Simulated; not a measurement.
BiSCl as a Janus 1T monolayer at its r2SCAN geometry, run in a PAW code at 3 levels of theory. These are computed values for a non-magnetic cell that may be hypothetical; none is a measurement.

The PBE+SOC input:
```yaml
crystal:
  lattice:
    - [4.0377620511, 0.0, 0.0]
    - [-2.0188810255, 3.4968045107, 0.0]
    - [0.0, 0.0, 29.8220220616]
  atoms:
    - { symbol: Bi, position: [0.0, 0.0, 0.3056195989] }
    - { symbol: S, position: [0.3333333333, 0.6666666667, 0.35303464] }
    - { symbol: Cl, position: [0.6666666667, 0.3333333333, 0.2467169645] }
  periodic: [true, true, false]
kpoints:
  mp_grid: { grid: [12, 12, 1] }
  band_path:
    path:
      - [0.0, 0.0, 0.0]
      - [0.5, 0.0, 0.0]
      - [0.3333333333, 0.3333333333, 0.0]
      - [-0.109375, 0.213542, 0.0]
    npoints: 1
hamiltonian:
  xc: pbe
scf:
  occupations: { method: fixed }
  n_extra_bands: 8
magnetization:
  noncollinear: true
  spin_orbit: true
output:
  forces: true
  stress: true
  eigenvalues: true
```

Main results, then, where recorded, the levels near the gap in eV from the Fermi energy (columns number the bands from 0), one row a point of the path (Γ, M, K, (-0.109, 0.214, 0)):
```
Crystal: 3 atoms, lattice volume = 421.065 Å³
Symmetry: 6 space group operations + 6 with time reversal
Magnetic group: BNS 156.50 (UNI 1280)
```
```
Basis set: ecut = 420 eV, 8271 PW (Γ)
k-points: 19 of 144 (time reversal used)
SCF converged after 10 iterations
Free energy (F): -14421.605516 eV
Fermi energy:    -6.856680 eV
--- Forces (eV/Å), atoms counted from 1 ---
  atom   1  Bi      0.00000      0.00000    -0.14913
  atom   2  S       0.00000      0.00000      0.28206
  atom   3  Cl      0.00000      0.00000    -0.13293
--- 2D stress c σ (N/m, compression-positive) ---
        0.893545       0.000000       0.000000
        0.000000       0.893545       0.000000
        0.000000       0.000000       0.000000
  P = ½ c Tr σ = 0.8935 N/m
```
```tsv
band_20	band_21	band_22	band_23	band_24	band_25	band_26	band_27	band_28	band_29	band_30	band_31	band_32	band_33
-1.606	-1.606	-1.142	-1.142	-0.902	-0.902	-0.322	-0.322	1.295	1.295	3.172	3.172	4.064	4.064
-2.437	-2.437	-1.265	-1.265	-1.214	-1.214	-0.675	-0.675	2.515	2.515	4.250	4.250	5.102	5.102
-3.085	-2.988	-1.514	-1.514	-1.201	-1.137	-0.233	-0.226	3.117	3.330	4.352	4.830	4.987	5.106
-1.836	-1.735	-1.306	-1.248	-1.213	-1.140	-0.003	0.016	1.862	2.171	3.515	3.664	4.195	4.357
```

With PBE+SOC the valence top lies at k = (-0.109, 0.214, 0) and the conduction bottom at Γ, 1.28 eV higher; the smallest vertical gap, at Γ–M (0.17 of the way from Γ), is 1.48 eV.

HSE06. Against the first input these blocks differ (the band path and keys that only write files left aside):
```yaml
kpoints:
  mp_grid: { grid: [6, 6, 1] }
hamiltonian:
  xc: hse06
scf:
  occupations: { method: fixed }
  n_extra_bands: 4
```
(magnetization left out)

```
Basis set: ecut = 420 eV, 8271 PW (Γ)
k-points: 7 of 36 (time reversal used)
Exchange kernel: α = 0.2500, screened, ω = 0.2079 Å⁻¹, Wigner–Seitz truncation, v(0) = 1046.7985 eV·Å³, q-mesh 6×6×1
hybrid outer 1: dexx = +7.716e-3 eV, tail = 2.36e-5 eV
hybrid outer 2: dexx = +3.443e-7 eV, tail = 6.63e-9 eV, Δε = 2.91e-3 eV, ΔF = 4.64e-3 eV/Å
hybrid SCF converged: 2 outer / 12 inner (+4 warm-up)
Free energy (F): -14384.816782 eV
Fermi energy:    -7.463695 eV
--- Forces (eV/Å), atoms counted from 1 ---
  atom   1  Bi      0.00000      0.00000      0.03497
  atom   2  S       0.00000      0.00000    -0.12908
  atom   3  Cl      0.00000      0.00000      0.09387
--- 2D stress c σ (N/m, compression-positive) ---
       -0.252410       0.000000       0.000000
        0.000000      -0.252410       0.000000
        0.000000       0.000000       0.000000
  P = ½ c Tr σ = -0.2524 N/m
```
```tsv
band_10	band_11	band_12	band_13	band_14	band_15	band_16
-2.100	-1.117	-1.117	-0.308	2.568	4.145	4.145
-2.970	-1.503	-1.479	-0.763	3.629	5.303	5.614
-3.570	-1.822	-1.401	-0.280	4.797	5.257	5.640
-2.190	-1.506	-1.364	0.029	3.505	4.112	4.734
```

The HSE06 gap is indirect, 2.54 eV (k = (-0.109, 0.214, 0) to Γ), below the direct gap of 2.88 eV at Γ. The mean stress, -0.3 N/m, is small, and the program warns that its thresholds are loose for a hybrid's stress.

Task: Another run on the same cell gave
```
Basis set: ecut = 420 eV, 8271 PW (Γ)
k-points: 7 of 36 (time reversal used)
hybrid outer 1: dexx = +1.256e-2 eV, tail = 2.41e-5 eV
hybrid outer 2: dexx = +5.244e-7 eV, tail = 8.86e-9 eV, Δε = 2.06e-3 eV, ΔF = 6.44e-3 eV/Å
hybrid SCF converged: 2 outer / 15 inner (+4 warm-up)
Free energy (F): -14382.111179 eV
Fermi energy:    -7.822227 eV
--- Forces (eV/Å), atoms counted from 1 ---
  atom   1  Bi      0.00000      0.00000      0.04248
  atom   2  S       0.00000      0.00000    -0.13932
  atom   3  Cl      0.00000      0.00000      0.09671
--- 2D stress c σ (N/m, compression-positive) ---
       -0.277582       0.000000       0.000000
        0.000000      -0.277582       0.000000
        0.000000       0.000000       0.000000
  P = ½ c Tr σ = -0.2776 N/m
```
```tsv
band_10	band_11	band_12	band_13	band_14	band_15	band_16
-2.138	-1.125	-1.125	-0.317	3.238	4.837	4.837
-3.022	-1.522	-1.511	-0.787	4.322	6.017	6.333
-3.631	-1.854	-1.432	-0.292	5.507	5.974	6.364
-2.229	-1.538	-1.377	0.030	4.189	4.806	5.441
```
Which level of theory and mesh gave it?

Result: It is PBE0, judged by the exchange loop and the size of the gap (a near hybrid could fit too), on 6×6×1; the blocks that differ from the first input, but for the band path:
```yaml
kpoints:
  mp_grid: { grid: [6, 6, 1] }
hamiltonian:
  xc: pbe0
scf:
  occupations: { method: fixed }
  n_extra_bands: 4
```
(magnetization left out)
The PBE0 gap is indirect, 3.21 eV (k = (-0.109, 0.214, 0) to Γ), below the direct gap of 3.55 eV at Γ. The mean stress, -0.3 N/m, is small, and the program warns that its thresholds are loose for a hybrid's stress.

Small level splittings and stresses of the hybrids carry the error of their coarser meshes.

Totals of different functionals, or with and without spin-orbit coupling, can't be compared.

Only the levels marked +SOC include spin-orbit coupling.

Timing: 6 timed runs behind this (inputs of 3 atoms) took 16 s to 8.5 min of wall time each (median 62 s), on 4 threads of Intel Xeon at 2.5 GHz (Skylake/Cascade Lake). Of these: PBE band structure, 16 s; PBE relaxation, 59 s; r2SCAN relaxation, 65 s; HSE06 single point, 8 min; PBE0 single point, 8.5 min. Launch command: `dft run input.yaml --threads 4 --pin off --max-ram 5529MiB --backend cpu --events-out ev --progress --plain --runs-dir out`. The times give a sense of scale, and aren't a controlled comparison. The hosts were shared, so the times are rough. The program was a development build.
